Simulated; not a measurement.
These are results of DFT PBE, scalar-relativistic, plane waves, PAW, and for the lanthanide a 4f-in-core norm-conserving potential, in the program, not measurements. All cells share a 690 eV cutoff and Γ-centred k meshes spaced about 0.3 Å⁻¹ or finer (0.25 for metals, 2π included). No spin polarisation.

Temperature and zero-point effects are left out.

Two relaxed structures of TmInF₄:

1. Space group Cmmm (No. 65), orthorhombic, a = 8.284 Å, b = 8.635 Å, c = 3.508 Å. Tm is surrounded by 6 F at 2.09–2.20 Å; In is surrounded by 4 F at 2.70 Å, 2 F at 2.99 Å and 2 In at 3.51 Å; around F on a site of symmetry m2m lie 2 Tm at 2.20 Å, 1 F at 2.65 Å and 1 In at 2.99 Å; F on a site of symmetry 2mm is surrounded by 1 Tm at 2.09 Å and 2 In at 2.70 Å.

2. Space group R-3m (No. 166), trigonal, a = 3.955 Å, c = 22.430 Å. Tm has 2 F at 2.13 Å and 6 F at 2.32 Å; around In lie 6 F at 2.79 Å and 2 F at 3.31 Å (long against covalent radii, as for large ions); around F on its first site lie 1 Tm at 2.13 Å and 3 In at 2.79 Å; around F on its second site lie 3 Tm at 2.32 Å, 3 F at 2.44 Å, 3 F at 2.85 Å and 1 In at 3.31 Å.

**Question.** Which form is favoured at zero pressure, and by what margin per atom?

**Answer.** Cell 2 is lower, by 40 meV/atom. Cell 1 has Tm and In ordered on rutile sites, space group Cmmm (No. 65), 20.9 Å³/atom and a gap of 2.62 eV on its mesh; cell 2 has Tm and In ordered on fluorite sites, space group R-3m (No. 166), 16.9 Å³/atom and a gap of 2.92 eV. Counting F atoms around In and Tm (those within 1.25 times the shortest such distance or 1.15 times the sum of covalent radii, 1.27 where that leaves under three; a plus sign parts nearer from farther groups; the shortest distance is added where it exceeds 1.18 times the sum of covalent radii), cell 1 has Tm 6, In 4+2 from 2.7 Å and cell 2 has Tm 2+6, In 6+2 from 2.8 Å. The denser one is the lower, and pressure would at first widen the difference. Both come from trial cells of a structure search, whose lowest cell (C2, 22.4 Å³/atom) lies 33 meV/atom below the lower of the two.

Weakly bound directions are ill-defined at this level, which has no dispersion term (Cmmm), and this can change margins and order among such cells. Kohn–Sham gaps at this level usually fall short of measured ones. Cells relaxed within their symmetry can be saddle points. Some structure types and database cells were kept out of the candidates from the start, so a known form may be missing.

The lanthanide is trivalent by construction, without f bands, f moments or other valences.

Timing: 3 of the runs behind this (PBE cell relaxation; inputs of 6 atoms) took 55 s to 8.7 min of wall time each, on one thread of Arm Neoverse V1. Launch command: `dft run input.yaml --threads 1 --pin off --max-ram 2816MiB --backend cpu --events-out ev --progress --plain --runs-dir out`. The hosts were shared, so the times are rough. The program was a development build.
